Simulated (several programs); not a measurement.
## PbSnO₃ (cubic perovskite) from semi-empirical methods to plane-wave DFT

PbSnO₃ (cubic perovskite), relaxed with r2SCAN in the unnamed code, was computed with several methods. Space group Pm-3m (No. 221), cubic; a = 4.076 Å in the conventional setting, 13.54 Å³ an atom. Pb is surrounded by 12 O at 2.88 Å; Sn is surrounded by 6 O at 2.04 Å; O is surrounded by 2 Sn at 2.04 Å and 4 Pb at 2.88 Å. Values at 0 K without nuclear motion; spin polarisation is off, and the phase may be a hypothetical one.

```yaml
crystal:
  lattice:
    - [4.07556, 0.00000, 0.00000]
    - [0.00000, 4.07556, 0.00000]
    - [0.00000, 0.00000, 4.07556]
  atoms:
    - { symbol: Pb, position: [0.00000, 0.00000, 0.00000] }
    - { symbol: Sn, position: [0.50000, 0.50000, 0.50000] }
    - { symbol: O, position: [0.50000, 0.50000, 0.00000] }
    - { symbol: O, position: [0.50000, 0.00000, 0.50000] }
    - { symbol: O, position: [0.00000, 0.50000, 0.50000] }
```

Gaps and times are for a single point on this cell; volume and bulk modulus come from each method's own relaxation or energy curve at fixed shape. Times are rough, from shared hosts (AMD EPYC 7R13 Processor; Arm Neoverse V2; NVIDIA H100 80GB HBM3), and each method has its own mesh and cell size. A dagger marks a closed or tiny gap in a crystal that DFT finds insulating: a failure of the method or a wrong SCF state. PM7 (MOPAC): levels, charges or heat of formation failed a check of plausibility, so no values are given. A star marks a curve whose lowest point is an end point. PM6 (MOPAC), PM7 (MOPAC), GFN1-xTB (tblite), GFN2-xTB (tblite) treat a cluster of cells at its zone centre, which samples few k points: where these miss a band edge, the gap comes out too large for that reason alone. Gaps from k meshes are read at a limited set of points (mesh, symmetry points, PBE's band edges), so each method's own least gap may be somewhat smaller. xTB and the PM methods were fitted mostly to molecules, and can miss a solid's gap by electronvolts. Minimal bases can be far off for gaps. Times of the plane-wave rungs are withheld (a dash), since they come from other jobs, hosts and meshes; the meshes of hybrids and Hartree-Fock don't converge their gaps to the digits shown. GLLB-SC's gap includes the derivative discontinuity. d marks a direct gap, i an indirect one (no mark: not told apart), a dash a value that wasn't computed or didn't pass its checks.

```
                          method              kind  gap (eV)  own volume (Å³/atom)  bulk modulus (GPa)  atoms computed  processor time
                          PBEsol         semilocal         –                 13.51                   –               5               –
light PBE (260 eV, its own mesh)  light plane-wave    1.26 i                     –                   –               5             1 s
               GFN1-xTB (tblite)     tight binding     0.00†                 12.40                 158         cluster               –
                     PM7 (MOPAC)    semi-empirical         –                     –                   –         cluster               –
                     PM6 (MOPAC)    semi-empirical      6.92                     –                   –         cluster               –
                             PBE         semilocal    1.48 i                 14.02                 146               5               –
                             LDA         semilocal    1.28 i                 13.13                   –               5               –
               GFN2-xTB (tblite)     tight binding     0.00†                     –                   –         cluster               –
                          r2SCAN         semilocal    2.22 i                 13.54                 171               5               –
                  PBE/SZV (CP2K)       small basis    0.55 i                15.07*                   –               5               –
                  GLLB-SC (GPAW)   model potential      3.34                     –                   –               5               –
                 PBE/DZVP (CP2K)       small basis    1.21 i                 14.27                 130               5               –
                         PBE+SOC         semilocal    1.49 i                     –                   –               5               –
                    Hartree-Fock    exact exchange   10.91 d                     –                   –               5               –
                            PBE0            hybrid    3.85 i                     –                   –               5               –
                           HSE06            hybrid    3.14 i                     –                   –               5               –
                        DDH-PBE0            hybrid    3.02 i                     –                   –               5               –
```

Against HSE06 (3.14 eV) and with closed or daggered gaps left aside, the nearest gap at the points sampled is that of DDH-PBE0 (-0.12 eV) and the farthest that of Hartree-Fock (+7.77 eV). HSE06 is only a yardstick of convenience, and nearness to it can be luck.

Volumes against r2SCAN's: PBEsol -0.2 %, GFN1-xTB (tblite) -8.4 %, PBE +3.5 %, LDA -3.0 %, PBE/DZVP (CP2K) +5.4 %.

Only the rows marked +SOC include spin-orbit coupling.
